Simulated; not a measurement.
## Structure search for HfSnTeS3

Method: DFT PBE, scalar-relativistic, plane waves, PAW. Settings: cutoff 420 eV, Γ-centred meshes spaced at most about 0.3 Å⁻¹, and about 0.25 Å⁻¹ or finer for metals (2π included), Gaussian smearing. No spin polarisation.

The zero of energy is the elements' standard structures at the same level; no fitted shifts are applied. The references include grey tin.

These are static total energies at zero pressure. The comparison covers the computed candidates alone. Spin–orbit coupling, which can matter for Hf and Te, is left out. The reference forms of S and Te are held partly by dispersion forces, which this level lacks.

Invented guesses were relaxed alike, and ends that match in structure were merged. ΔE counts from the first row. Coordination counts S or Te atoms around Hf and Sn (for each partner element, those within 1.25 times its shortest distance or 1.15 times the sum of covalent radii, where it is the nearest in units of that sum or under 1.3; a plus sign parts groups by distance over the sum of covalent radii). The ends were matched against large subsets of the Crystallography Open Database and the Materials Project, so a missing match doesn't prove that a structure is unreported.

```tsv
#	reached from	type and space group	atoms	Å³/atom	coordination	ΔE (meV/atom)	gap on mesh (eV)	in databases
1	DyGaFeCo3 type (P2/m), changed on relaxing	Pmmm (No. 47)	6	25.9	Hf 2+4, Sn 6	0	0.00	no match
2	random cell	Immm (No. 71)	6	28.0	Hf 2+2, Sn 2	202	0.00	no match
3	random cell	P-6m2 (No. 187)	6	36.6	Hf 6, Sn 5	669	0.00	no match
4	LaFeCuNi3 type (P-6m2)	P-6m2 (No. 187)	6	23.3	Hf 3, Sn 3	878	0.00	no match
```

The lowest: Space group Pmmm (No. 47), orthorhombic, a = 3.881 Å, b = 4.744 Å, c = 8.448 Å. Hf is surrounded by 2 S at 2.42 Å and 4 Te at 3.06 Å; Sn has 2 S at 2.37 Å and 4 S at 2.65 Å; around Te lie 4 Hf at 3.06 Å; S on a site of symmetry mm2 is surrounded by 1 Hf at 2.42 Å and 2 Sn at 2.65 Å; S on a site of symmetry mmm has 2 Sn at 2.37 Å. Its energy over the elements is −0.29 eV/atom. Whether it is stable depends on the other phases of the system, which aren't compared here. An observed structure of this formula, if there is one, may be missing.

```
Hf Sn Te S
1.0
     3.88100    0.00000    0.00000
     0.00000    4.74434    0.00000
     0.00000    0.00000    8.44764
Hf Sn Te S
1 1 1 3
Direct
  0.00000 0.00000 0.00000
  0.50000 0.00000 0.50000
  0.50000 0.50000 0.00000
  0.00000 0.00000 0.71296
  0.00000 0.00000 0.28704
  0.50000 0.50000 0.50000
```

The second: Space group Immm (No. 71), orthorhombic, a = 5.754 Å, b = 5.894 Å, c = 9.911 Å. Hf has 2 S at 2.37 Å, 2 S at 2.88 Å and 2 Sn at 2.95 Å; around Sn lie 2 Te at 2.88 Å and 2 Hf at 2.95 Å; Te is surrounded by 2 S at 2.59 Å, 2 Sn at 2.88 Å and 2 S at 2.95 Å; S on a site of symmetry mm2 has 1 Hf at 2.37 Å and 1 Te at 2.59 Å; 1 more site not described. Counting S or Te atoms around Hf and Sn, the first has Hf 2+4, Sn 6 and the second has Hf 2+2, Sn 2. Cells relaxed within their symmetry can be saddle points. Some candidate types were left out of the draw beforehand, so a known form may be missing.
